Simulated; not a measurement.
# Energy ranking of LiP2 structures

Theory: DFT PBE, scalar-relativistic, plane waves, PAW. All cells share a 420 eV cutoff and Γ-centred k meshes spaced at most about 0.3 Å⁻¹ (about 0.25 or finer for metals, 2π included). No spin polarisation.

The zero of energy is the elements' standard structures at the same level; no fitted shifts are applied. The references include black phosphorus.

Temperature and zero-point effects are left out. Larger cells and other orderings weren't all tried, so the list isn't exhaustive. In P6_422, Immm, P4/mmm an odd number of electrons in the primitive cell allows no gap without spin; a larger cell or a magnetic state could open one. The reference form of P is held partly by dispersion forces, which this level lacks.

Invented guesses were relaxed alike, and ends that match in structure were merged. ΔE counts from the first row. Coordination counts P atoms around Li (those within 1.25 times the shortest such distance or 1.15 times the sum of covalent radii, 1.27 where that leaves under three). The ends were matched against large subsets of the Crystallography Open Database and the Materials Project, so a missing match doesn't prove that a structure is unreported.

```
#                                              reached from                type and space group  atoms  Å³/atom  coordination  ΔE (meV/atom)  gap on mesh (eV)  in databases
1                       random cell with space group P2_1/m                       Pmmn (No. 59)      6     17.6          Li 8              0              0.00      no match
2                 quartz type (P3_121), changed on relaxing                    P6_422 (No. 181)      9     17.0          Li 8            119              0.00      no match
3             5-, 6-connected net, elements by coordination                    P4/mbm (No. 127)      6     17.2          Li 4            216              0.00      no match
4                     NiO2 type (C2/m), changed on relaxing                       Immm (No. 71)      3     17.9          Li 8            253              0.00      no match
5  ordered vacancies on the anion sites of rhenium trioxide                    P4/mmm (No. 123)      3     19.1          Li 4            623              0.00      no match
6                            beta-cristobalite type (Fd-3m)  beta-cristobalite, Fd-3m (No. 227)      6     40.2          Li 4           1901              0.00      no match
```

The lowest: Space group Pmmn (No. 59), orthorhombic, a = 3.315 Å, b = 7.647 Å, c = 4.157 Å. Around Li lie 8 P at 2.65–2.80 Å and 2 Li at 3.32 Å; P has 2 P at 2.19 Å and 4 Li at 2.65–2.80 Å. Its energy over the elements is −0.31 eV/atom. It lies below the elements, which doesn't yet make it stable against other compounds or structures. An observed structure of this formula, if there is one, may be missing.

```yaml
crystal:
  lattice:
    - [3.31505, 0.00000, 0.00000]
    - [0.00000, 7.64701, 0.00000]
    - [0.00000, 0.00000, 4.15748]
  atoms:
    - { symbol: Li, position: [0.50000, 0.50000, 0.84697] }
    - { symbol: Li, position: [0.00000, 0.00000, 0.15303] }
    - { symbol: P, position: [0.00000, 0.77825, 0.66415] }
    - { symbol: P, position: [0.00000, 0.22175, 0.66415] }
    - { symbol: P, position: [0.50000, 0.72175, 0.33585] }
    - { symbol: P, position: [0.50000, 0.27825, 0.33585] }
```

The second: Space group P6_422 (No. 181), hexagonal, a = 4.747 Å, c = 7.842 Å. Li is surrounded by 2 Li at 2.61 Å, 4 P at 2.61 Å and 4 P at 2.82 Å; around P lie 1 P at 2.19 Å, 2 P at 2.41 Å, 2 Li at 2.61 Å and 2 Li at 2.82 Å. Counting P atoms around Li, the first and the second both have Li 8. The first holds P–P chains (shortest 2.19 Å); the second holds P–P bonds in all directions (shortest 2.19 Å). Cells relaxed within their symmetry can be saddle points. Some candidate types were left out of the draw beforehand, so a known form may be missing.
